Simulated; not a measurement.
An ordered 8-atom cell of GaB₃Sb₄ on the zincblende lattice (P-4m2), relaxed with r2SCAN. B is surrounded by 4 Sb at 2.31 Å; Sb is surrounded by 4 B at 2.31 Å; Sb is surrounded by 2 B at 2.31 Å and 2 Ga at 2.56 Å; Ga is surrounded by 4 Sb at 2.56 Å.

Space group P-4m2 (No. 115). a = 3.848 Å, b = 3.848 Å, c = 11.064 Å, α = 90.00°, β = 90.00°, γ = 90.00°
```tsv
atom	site	symmetry	x	y	z
B	2e	2mm.	0.0000	0.0000	0.7681
Sb	2g	2mm.	0.0000	0.5000	0.8841
B	1b	-4m2	0.5000	0.5000	0.0000
Sb	2g	2mm.	0.0000	0.5000	0.3479
Ga	1c	-4m2	0.5000	0.5000	0.5000
```

3 runs of the program on this cell differ in the functional (and in the settings that go with it). Levels are in eV from each run's valence top; v1 is the last filled band, c1 the first empty one.

Run A, mean stress 0.0 GPa (compression positive):
```tsv
point	v2	v1	c1	c2
Γ	0.00	0.00	0.25	0.62
X	-2.03	-0.63	0.78	0.96
M	-3.89	-3.74	0.10	0.78
```

Run B, mean stress -0.8 GPa (compression positive):
```tsv
point	v2	v1	c1	c2
Γ	0.00	0.00	0.64	1.02
X	-2.06	-0.63	1.24	1.42
M	-4.01	-3.85	0.46	1.14
```

Run C, mean stress +1.5 GPa (compression positive):
```tsv
point	v2	v1	c1	c2
Γ	0.00	0.00	0.13	0.46
X	-1.92	-0.55	0.60	0.73
M	-3.70	-3.53	-0.04	0.65
```

Question: Match the runs to PBE, r2SCAN, HSE06.

Answer: A is r2SCAN, B is HSE06, C is PBE. In order of the gap: PBE none (overlap 0.04), r2SCAN 0.10, HSE06 0.46 eV. The stress vanishes for r2SCAN, which relaxed the cell.

All values are calculated for a non-magnetic cell, which may be hypothetical.

Spin-orbit coupling is left out, which matters wherever the heavy atoms make up the band edges.

The stress of a hybrid is loosely converged in these runs.

Gaps or overlaps of about a tenth of an eV are at the limit of these meshes: between the points read a gap can be smaller or closed.

The meshes of the hybrids are coarse, so their gaps aren't converged to the digits shown.

Wall-clock times with 8 atoms in the input: r2SCAN single point, 10 s; PBE band structure, 15 s; PBE relaxation, 24 s; r2SCAN relaxation, 39 s; HSE06 single point, 94 s. They ran on 4 threads of Arm Neoverse V2. Launch command: `dft run input.yaml --threads 4 --pin off --max-ram 6451MiB --backend cpu --events-out ev --progress --plain --runs-dir out`. Each time covers all that its run computed. The hosts were shared, and the program was a development build.
